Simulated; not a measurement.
Theory: DFT PBE, scalar-relativistic, plane waves, PAW. Each cell gets a short relaxation within its symmetry: 420 eV, a coarse mesh through Γ, smearing of 0.2 eV, at most 16 steps to 0.08 eV/Å and 0.8 GPa. No spin polarisation. Energies are free energies per atom, good to about 0.1 eV/atom between metallic cells, end volumes are rough, and groups of ends are read at 0.1 Å.

Two unrelaxed guesses for Rb3Zn2:

A.

```xyz
5
Lattice="6.5296 0.0000 0.0000 -3.2648 5.6548 0.0000 0.0000 0.0000 5.0475" Properties=species:S:1:pos:R:3 pbc="T T T"
Rb    3.2648    0.0000    0.0000
Rb   -1.6324    2.8274    0.0000
Rb    1.6324    2.8274    0.0000
Zn    0.0000    3.7699    2.0126
Zn    3.2648    1.8849    3.0349
```

B.

```xyz
5
Lattice="-3.3900 3.3900 4.2358 3.3900 -3.3900 4.2358 3.3900 3.3900 -4.2358" Properties=species:S:1:pos:R:3 pbc="T T T"
Rb    0.0000    3.3900    2.1179
Rb    3.3900    0.0000    2.1179
Rb    0.0000    0.0000    0.0000
Zn    0.0000    0.0000    5.7056
Zn    0.0000    0.0000    2.7659
```

Question: Which is lower as given, and which after relaxing?

Answer: As given, B is lower by 0.72 eV/atom. Relaxed, B is lower by 0.16 eV/atom, so the order holds. A goes from P-3m1 at 37.3 Å³/atom to P6/mmm at 77.3 Å³/atom and gains 0.87 eV/atom. B goes from I4/mmm at 38.9 Å³/atom to I4/mmm at 50.3 Å³/atom and gains 0.31 eV/atom. The closest pair in A goes from Rb–Zn at 2.76 Å to Rb–Zn at 3.75 Å. The closest pair in B goes from Rb–Zn at 2.77 Å to Zn–Zn at 2.50 Å. At the end: counting all near atoms (those within 1.25 times the shortest distance at each site; a plus sign parts nearer from farther groups; a slash parts the counts of unlike sites), A has Rb 4+4, Zn 6 and B has Rb 4+4/2+8, Zn 1.

Cost: of two of the runs behind this (PBE cell relaxation; inputs of 5 atoms), the shorter took 33 s of wall time and the longer 49 s, on one thread of Arm Neoverse V1. Launch command: `dft run input.yaml --threads 1 --pin off --max-ram 2560MiB --backend cpu --events-out ev --progress --plain --runs-dir out`. The hosts were shared, and the program was a development build.
